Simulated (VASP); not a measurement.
# Native point defects of Te2Mo, part 4 of 15

Which native defect is cheapest in Te2Mo, and how does that change with the growth condition? The start is a cell from a database of measured crystal structures.

VASP 6.6.1, plane waves and PAW; the level of theory is named at each step.

So far. Step 2 (The host at zero pressure): The run ended after 14 ionic steps, 0.054 eV below its first step, once forces and stress met EDIFFG = -0.02.

**4. The supercell without the defect**

Level of this step: LDA, no spin polarisation; plane waves and PAW (Te, Mo) (VASP).

System of this step: Te2Mo. The cell holds 54 atoms: 36 Te and 18 Mo. Cell: a = 10.411 Å, b = 10.411 Å, c = 13.709 Å, α = 90.0°, β = 90.0°, γ = 120.0°. It derives from Te2Mo.

The same cell, mesh and cutoff without the defect give the energy to subtract and, in a gapped host, the band edges to count from, so that most errors cancel.

File INCAR:

```
SYSTEM = Te2Mo
PREC = Normal
ENCUT = 300
EDIFF = 1E-05
NELM = 120
ISMEAR = 0
SIGMA = 0.05
LREAL = Auto
ALGO = Fast
GGA = CA
NBANDS = 200
LASPH = .TRUE.
LORBIT = 11
LWAVE = .FALSE.
LCHARG = .FALSE.
NCORE = 8
```

File POSCAR:

```
Te2Mo
1.0
   10.4107099647      0.0000000000      0.0000000000
   -5.2053549822      9.0159393009      0.0000000000
    0.0000000000      0.0000000000     13.7093805325
Te Mo
36 18
Direct
    0.2222222222      0.1111111111      0.3810253350
    0.2222222222      0.4444444444      0.3810253350
    0.2222222222      0.7777777778      0.3810253350
    0.5555555556      0.1111111111      0.3810253350
    0.5555555556      0.4444444444      0.3810253350
    0.5555555556      0.7777777778      0.3810253350
    0.8888888889      0.1111111111      0.3810253350
    0.8888888889      0.4444444444      0.3810253350
    0.8888888889      0.7777777778      0.3810253350
    0.1111111111      0.2222222222      0.8810253350
    0.1111111111      0.5555555556      0.8810253350
    0.1111111111      0.8888888889      0.8810253350
    0.4444444444      0.2222222222      0.8810253350
    0.4444444444      0.5555555556      0.8810253350
    0.4444444444      0.8888888889      0.8810253350
    0.7777777778      0.2222222222      0.8810253350
    0.7777777778      0.5555555556      0.8810253350
    0.7777777778      0.8888888889      0.8810253350
    0.2222222222      0.1111111111      0.1189746650
    0.2222222222      0.4444444444      0.1189746650
    0.2222222222      0.7777777778      0.1189746650
    0.5555555556      0.1111111111      0.1189746650
    0.5555555556      0.4444444444      0.1189746650
    0.5555555556      0.7777777778      0.1189746650
    0.8888888889      0.1111111111      0.1189746650
    0.8888888889      0.4444444444      0.1189746650
    0.8888888889      0.7777777778      0.1189746650
    0.1111111111      0.2222222222      0.6189746650
    0.1111111111      0.5555555556      0.6189746650
    0.1111111111      0.8888888889      0.6189746650
    0.4444444444      0.2222222222      0.6189746650
    0.4444444444      0.5555555556      0.6189746650
    0.4444444444      0.8888888889      0.6189746650
    0.7777777778      0.2222222222      0.6189746650
    0.7777777778      0.5555555556      0.6189746650
    0.7777777778      0.8888888889      0.6189746650
    0.2222222222      0.1111111111      0.7500000000
    0.2222222222      0.4444444444      0.7500000000
    0.2222222222      0.7777777778      0.7500000000
    0.5555555556      0.1111111111      0.7500000000
    0.5555555556      0.4444444444      0.7500000000
    0.5555555556      0.7777777778      0.7500000000
    0.8888888889      0.1111111111      0.7500000000
    0.8888888889      0.4444444444      0.7500000000
    0.8888888889      0.7777777778      0.7500000000
    0.1111111111      0.2222222222      0.2500000000
    0.1111111111      0.5555555556      0.2500000000
    0.1111111111      0.8888888889      0.2500000000
    0.4444444444      0.2222222222      0.2500000000
    0.4444444444      0.5555555556      0.2500000000
    0.4444444444      0.8888888889      0.2500000000
    0.7777777778      0.2222222222      0.2500000000
    0.7777777778      0.5555555556      0.2500000000
    0.7777777778      0.8888888889      0.2500000000
```

File KPOINTS:

```
Automatic mesh
0
Gamma
1 1 1
0 0 0
```

Potentials, in the order of the species: Te and Mo (LDA family, release 64).

Launch:

```console
$ mpirun -np 8 vasp_gam
```

Log:

```text
[banner, memory and clock lines left out]
running    8 mpi-ranks, on    1 nodes
 distrk:  each k-point on    8 cores,    1 groups
 distr:  one band on    8 cores,    1 groups

 POSCAR found type information on POSCAR TeMo
 POSCAR found :  2 types and      54 ions
 [... a notice as in an earlier step ...]

 LDA part: xc-table for (Slater(with rela. corr.)+CA(PZ))
 , standard interpolation
 POSCAR, INCAR and KPOINTS ok, starting setup
 FFT: planning ... GRIDC
 FFT: planning ... GRID_SOFT
 FFT: planning ... GRID
 WAVECAR not read
 entering main loop
       N       E                     dE             d eps       ncg     rms          rms(c)
DAV:   1     0.189963886746E+04    0.18996E+04   -0.10354E+05   400   0.931E+02
DAV:   2    -0.130919824709E+03   -0.20306E+04   -0.19308E+04   584   0.219E+02
DAV:   3    -0.373044987697E+03   -0.24213E+03   -0.23394E+03   472   0.776E+01
DAV:   4    -0.384936259782E+03   -0.11891E+02   -0.11769E+02   536   0.163E+01
DAV:   5    -0.385284570583E+03   -0.34831E+00   -0.34648E+00   552   0.320E+00    0.722E+01
RMM:   6    -0.376340644276E+03    0.89439E+01   -0.24524E+01   411   0.773E+00    0.311E+01
RMM:   7    -0.374044489041E+03    0.22962E+01   -0.13910E+01   419   0.506E+00    0.101E+01
RMM:   8    -0.373841082871E+03    0.20341E+00   -0.33903E+00   456   0.294E+00    0.191E+00
RMM:   9    -0.373786009204E+03    0.55074E-01   -0.43199E-01   456   0.132E+00    0.897E-01
RMM:  10    -0.373786876572E+03   -0.86737E-03   -0.15810E-01   475   0.628E-01    0.513E-01
RMM:  11    -0.373790657989E+03   -0.37814E-02   -0.56659E-02   495   0.348E-01    0.380E-01
RMM:  12    -0.373790673652E+03   -0.15664E-04   -0.21198E-02   504   0.214E-01    0.118E-01
RMM:  13    -0.373790716802E+03   -0.43150E-04   -0.33538E-03   540   0.838E-02    0.976E-02
RMM:  14    -0.373790880614E+03   -0.16381E-03   -0.65607E-04   523   0.330E-02    0.212E-01
RMM:  15    -0.373790689142E+03    0.19147E-03   -0.50071E-04   490   0.350E-02    0.111E-01
RMM:  16    -0.373790692300E+03   -0.31586E-05   -0.38732E-04   504   0.204E-02    0.128E-02
RMM:  17    -0.373790695054E+03   -0.27541E-05   -0.37089E-05   364   0.883E-03
   1 F= -.37379070E+03 E0= -.37379070E+03  d E =-.122789E-12
```

Run time: 24 s. Hardware: 8 MPI ranks of Intel Xeon Platinum 8375C at 2.90GHz (Ice Lake), shared host; peak memory 1 GiB; 2.7 min of CPU time.

From OUTCAR (step 4):

```text
  LATTYP: Found a hexagonal cell.
 ALAT       =    10.4107099647
 C/A-ratio  =     1.3168535651

 Found      1 irreducible k-points:

   k-points           NKPTS =      1   k-points in BZ     NKDIM =      1   number of bands    NBANDS=    200

   dimension x,y,z NGX =    48 NGY =   48 NGZ =   60
   dimension x,y,z NGXF=    96 NGYF=   96 NGZF=  120

   ENCUT  =  300.0 eV  22.05 Ry    4.70 a.u.  14.70 14.70 19.36*2*pi/ulx,y,z

   NELECT =     324.0000    total number of electrons

 E-fermi :   7.7298

 k-point     1 :       0.0000    0.0000    0.0000
  band No.  band energies     occupation
    ...
    158       7.1603      2.00000
    159       7.2062      2.00000
    160       7.4457      2.00000
    161       7.4707      2.00000
    162       7.4707      2.00000
    163       8.4562      0.00000
    164       8.4562      0.00000
    165       8.5151      0.00000
    166       8.5151      0.00000
    167       8.5151      0.00000
    ...

  Total       -1.7679935     -1.7679935     -4.1956656     -0.0000000      0.0000000      0.0000000
  in kB       -2.2013145     -2.2013145     -5.2239894     -0.0000000      0.0000000      0.0000000
  external PRESSURE =      -3.2088728 kB  Pullay stress =       0.0000000 kB

  energy-cutoff  :      300.00
  volume of cell :     1286.79
      direct lattice vectors                 reciprocal lattice vectors
    10.410709965  0.000000000  0.000000000     0.096054928  0.055457339  0.000000000
    -5.205354982  9.015939301  0.000000000     0.000000000  0.110914678  0.000000000
     0.000000000  0.000000000 13.709380533     0.000000000  0.000000000  0.072942756

 POSITION                                       TOTAL-FORCE (eV/Angst)
 -----------------------------------------------------------------------------------
      1.73512      1.00177      5.22362        -0.000000     -0.000000     -0.366132
      0.00000      4.00708      5.22362        -0.000000     -0.000000     -0.366132
     -1.73512      7.01240      5.22362         0.000000      0.000000     -0.366132
      5.20535      1.00177      5.22362         0.000000     -0.000000     -0.366132
      3.47024      4.00708      5.22362         0.000000     -0.000000     -0.366132
      1.73512      7.01240      5.22362         0.000000      0.000000     -0.366132
      8.67559      1.00177      5.22362         0.000000     -0.000000     -0.366132
      6.94047      4.00708      5.22362        -0.000000      0.000000     -0.366132
      5.20535      7.01240      5.22362         0.000000     -0.000000     -0.366132
      0.00000      2.00354     12.07831         0.000000     -0.000000     -0.366132
     -1.73512      5.00886     12.07831         0.000000     -0.000000     -0.366132
     -3.47024      8.01417     12.07831        -0.000000     -0.000000     -0.366132
      3.47024      2.00354     12.07831         0.000000     -0.000000     -0.366132
      1.73512      5.00886     12.07831         0.000000     -0.000000     -0.366132
     -0.00000      8.01417     12.07831        -0.000000     -0.000000     -0.366132
      6.94047      2.00354     12.07831         0.000000     -0.000000     -0.366132
      5.20535      5.00886     12.07831         0.000000     -0.000000     -0.366132
      3.47024      8.01417     12.07831         0.000000     -0.000000     -0.366132
      1.73512      1.00177      1.63107        -0.000000      0.000000      0.366132
      0.00000      4.00708      1.63107         0.000000      0.000000      0.366132
     -1.73512      7.01240      1.63107        -0.000000      0.000000      0.366132
      5.20535      1.00177      1.63107        -0.000000      0.000000      0.366132
      3.47024      4.00708      1.63107        -0.000000     -0.000000      0.366132
      1.73512      7.01240      1.63107        -0.000000      0.000000      0.366132
      8.67559      1.00177      1.63107         0.000000      0.000000      0.366132
      6.94047      4.00708      1.63107        -0.000000      0.000000      0.366132
      5.20535      7.01240      1.63107        -0.000000      0.000000      0.366132
      0.00000      2.00354      8.48576         0.000000      0.000000      0.366132
     -1.73512      5.00886      8.48576         0.000000      0.000000      0.366132
     -3.47024      8.01417      8.48576        -0.000000     -0.000000      0.366132
      3.47024      2.00354      8.48576        -0.000000      0.000000      0.366132
      1.73512      5.00886      8.48576        -0.000000     -0.000000      0.366132
     -0.00000      8.01417      8.48576         0.000000     -0.000000      0.366132
      6.94047      2.00354      8.48576         0.000000      0.000000      0.366132
      5.20535      5.00886      8.48576         0.000000      0.000000      0.366132
      3.47024      8.01417      8.48576        -0.000000     -0.000000      0.366132
      1.73512      1.00177     10.28204        -0.000000      0.000000      0.000000
      0.00000      4.00708     10.28204        -0.000000      0.000000      0.000000
[...]
-----------------------------------------------------------------------------------
    total drift:                               -0.000000     -0.000000      0.000000

  FREE ENERGIE OF THE ION-ELECTRON SYSTEM (eV)
  ---------------------------------------------------
  free  energy   TOTEN  =      -373.7906950544 eV

  energy  without entropy=     -373.7906950544  energy(sigma->0) =     -373.79069505

 total charge
# of ion       s       p       d       tot
------------------------------------------
    1        1.392   1.994   0.070   3.456
    2        1.392   1.994   0.070   3.456
    3        1.392   1.994   0.070   3.456
    4        1.392   1.994   0.070   3.456
    5        1.392   1.994   0.070   3.456
    6        1.392   1.994   0.070   3.456
    7        1.392   1.994   0.070   3.456
    8        1.392   1.994   0.070   3.456
    9        1.392   1.994   0.070   3.456
   10        1.392   1.994   0.070   3.456
   11        1.392   1.994   0.070   3.456
   12        1.392   1.994   0.070   3.456
   13        1.392   1.994   0.070   3.456
   14        1.392   1.994   0.070   3.456
   15        1.392   1.994   0.070   3.456
   16        1.392   1.994   0.070   3.456
   17        1.392   1.994   0.070   3.456
   18        1.392   1.994   0.070   3.456
   19        1.392   1.994   0.070   3.456
   20        1.392   1.994   0.070   3.456
   21        1.392   1.994   0.070   3.456
   22        1.392   1.994   0.070   3.456
   23        1.392   1.994   0.070   3.456
   24        1.392   1.994   0.070   3.456
   25        1.392   1.994   0.070   3.456
   26        1.392   1.994   0.070   3.456
   27        1.392   1.994   0.070   3.456
   28        1.392   1.994   0.070   3.456
   29        1.392   1.994   0.070   3.456
   30        1.392   1.994   0.070   3.456
   31        1.392   1.994   0.070   3.456
   32        1.392   1.994   0.070   3.456
   33        1.392   1.994   0.070   3.456
   34        1.392   1.994   0.070   3.456
   35        1.392   1.994   0.070   3.456
   36        1.392   1.994   0.070   3.456
   37        0.362   0.451   4.501   5.314
[...]
--------------------------------------------------
tot         56.619  79.908  83.539 220.066

[... 2 parts as in an earlier step ...]

[... 3 further parts left out ...]
```

This step gave:

| Quantity | Value |
| --- | --- |
| electronic cycles | 17 |
| electrons | 324 |
| free energy (TOTEN) | -373.7907 eV |
| Fermi energy | 7.730 eV |
| gap on the k-mesh | 0.9855 eV |

Force (size) by element, in eV/Å:

| element | atoms | mean | spread (r.m.s.) | least | largest |
| --- | --- | --- | --- | --- | --- |
| Te | 36 | 0.366 | 0.000 | 0.366 | 0.366 |
| Mo | 18 | 0.000 | 0.000 | 0.000 | 0.000 |

The atoms with the largest values:

```csv
atom,"x, y, z (Å)",force (eV/Å)
Te1,"1.74, 1.00, 5.22","0.000, 0.000, -0.366"
Te2,"0.00, 4.01, 5.22","0.000, 0.000, -0.366"
Te3,"-1.74, 7.01, 5.22","0.000, 0.000, -0.366"
Te4,"5.21, 1.00, 5.22","0.000, 0.000, -0.366"
Te5,"3.47, 4.01, 5.22","0.000, 0.000, -0.366"
Te6,"1.74, 7.01, 5.22","0.000, 0.000, -0.366"
Te7,"8.68, 1.00, 5.22","0.000, 0.000, -0.366"
Te8,"6.94, 4.01, 5.22","0.000, 0.000, -0.366"
```

No direct gap is given, since this cell folds other wave vectors onto the zone centre.

At this mesh and cutoff the unrelaxed perfect cell keeps forces of up to 0.37 eV/Å, which the defect cells can relax away, so the formation energies come out somewhat too low.

The perfect cell has a gap of 0.99 eV on this mesh, with its valence-band top at 7.471 eV, and charged states follow.

(Continued in part 5 of 15.)

[Lines on the potential files, build, host, timing and source positions are cut from VASP's logs without a mark.]

[Logs are printed without paths, hosts, clocks, repeated set-up lines and the standing remarks that a program may print on its own settings, such as how far it seeks lower states.]

[Hosts, paths, dates, database ids (printed as entryN), source tags and the programs' standing remarks are cut or masked in the printed files.]

[In band tables of VASP the shares of atoms and orbitals are scaled to a sum of 1 inside the atoms' spheres.]

[Runs that stopped without an error message from VASP are left out.]
